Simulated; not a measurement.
# Pb, dhcp: geometry optimisation

These are results of an electronic-structure code, DFT, r2SCAN, plane waves (500 eV) with PAW, scalar-relativistic, not measurements. (PAW data from PBE, frozen cores regenerated.)

k-point mesh 10×10×3, Fermi-Dirac smearing 0.1 eV, no spin polarisation. Cell and atoms relax.

Starting structure:

```yaml
crystal:
  lattice:
    - [3.5005272341, 0.0, 0.0]
    - [-1.7502636171, 3.0315455114, 0.0]
    - [0.0, 0.0, 11.4327219467]
  atoms:
    - { symbol: Pb, position: [0.0, 0.0, 0.0] }
    - { symbol: Pb, position: [0.0, 0.0, 0.5] }
    - { symbol: Pb, position: [0.3333333333, 0.6666666667, 0.25] }
    - { symbol: Pb, position: [0.6666666667, 0.3333333333, 0.75] }
hamiltonian:
  xc: r2scan
  pseudopotentials:
    kind: paw
    paw:
      Pb: "pseudopotentials/Pb.paw"
basis:
  ecutwfc: 500
  fft_grid_basis: typed
kpoints:
  mp_grid: { grid: [10, 10, 3], shift: [0, 0, 0] }
magnetization:
  spin_polarized: false
scf:
  occupations: { method: fermi_dirac, width: 0.1 }
relax:
  max_steps: 60
  f_tol: 0.01
  cell: {}
```

Q: The pressure at the start is 1.1 GPa. By how much does the volume change?

A: From 30.33 to 31.04 Å³ per atom, 2.3 %. The final cell has a = 3.537 Å, c = 11.464 Å (c/a = 3.241).

Q: How much energy does the relaxation gain?

A: 2.4 meV per atom.

Time and hardware: the r2SCAN relaxation behind this (4 atoms in its input) took 79 s of wall time on one thread of Intel Xeon Platinum 8259CL (Skylake/Cascade Lake). Launch command: `dft run input.yaml --threads 1 --pin off --max-ram 3584MiB --backend cpu --events-out ev --progress --plain --runs-dir out`. The host was shared with other jobs. The program was a development build.
